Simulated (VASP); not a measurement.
Write the native input for VASP 6.6.1 that does the following.

* Task: atomic charges
* Functional: PBE
* Dispersion: TS
* Potentials or basis: VASP PAW PBE potentials, release 64 (B, H)
* Cutoff: 520 eV
* k mesh: 1 × 1 × 1
* Occupations: gaussian, width 0.01 eV
* Spin: no spin polarisation
* Further INCAR settings: ALGO = Normal; EDIFF = 1e-06

The structure of BH3 lies in POSCAR:

```
BH3
1.0
   11.0000000000      0.0000000000      0.0000000000
    0.0000000000     11.0000000000      0.0000000000
    0.0000000000      0.0000000000     11.0000000000
B H
1 3
Direct
    0.4880000000      0.5199409100      0.5052681800
    0.5760272700      0.5560136400      0.5574409100
    0.4616272700      0.4147863600      0.5096409100
    0.4263363600      0.5890318200      0.4487409100
```

These files were run (other wordings do the same):

INCAR

```
SYSTEM = BH3
  ALGO = Normal
  EDIFF = 1E-6
  ENCUT = 520
  GGA = PE
  ISIF = 2
  ISMEAR = 0
  IVDW = 2
  LASPH = .True.
  LCHARG = .True.
  LELF = .True.
  LORBIT = 11
  LREAL = .False.
  LVACPOTAV = .True.
  LVHAR = .True.
  LWAVE = .False.
  NELM = 80
  PREC = Accurate
  SIGMA = 0.01
```

KPOINTS

```
k-points
0
Gamma
  1 1 1
  0 0 0
```

Potentials or basis: VASP PAW PBE potentials, release 64 (B, H).

Launch:

```sh
$ cat potpaw_PBE.64/B/POTCAR potpaw_PBE.64/H/POTCAR > POTCAR
$ mpirun -np 1 vasp_gam > vasp.out
```

Results of the run:

| Quantity | Value |
| --- | --- |
| Largest force | 0.118 eV/Å |
| Gap between the frontier levels | 5.43 eV |
| Valence electrons inside the program's atomic spheres | B 1.91; H 0.64 |
| Hirshfeld charges | B +0.15; H -0.05 e |
| Dispersion energy per atom | 0.000 eV |

Run time: 77 s on 1 thread of Intel(R) Xeon(R) Platinum 8488C (Sapphire Rapids), on a shared host, peak memory 0.97 GiB.
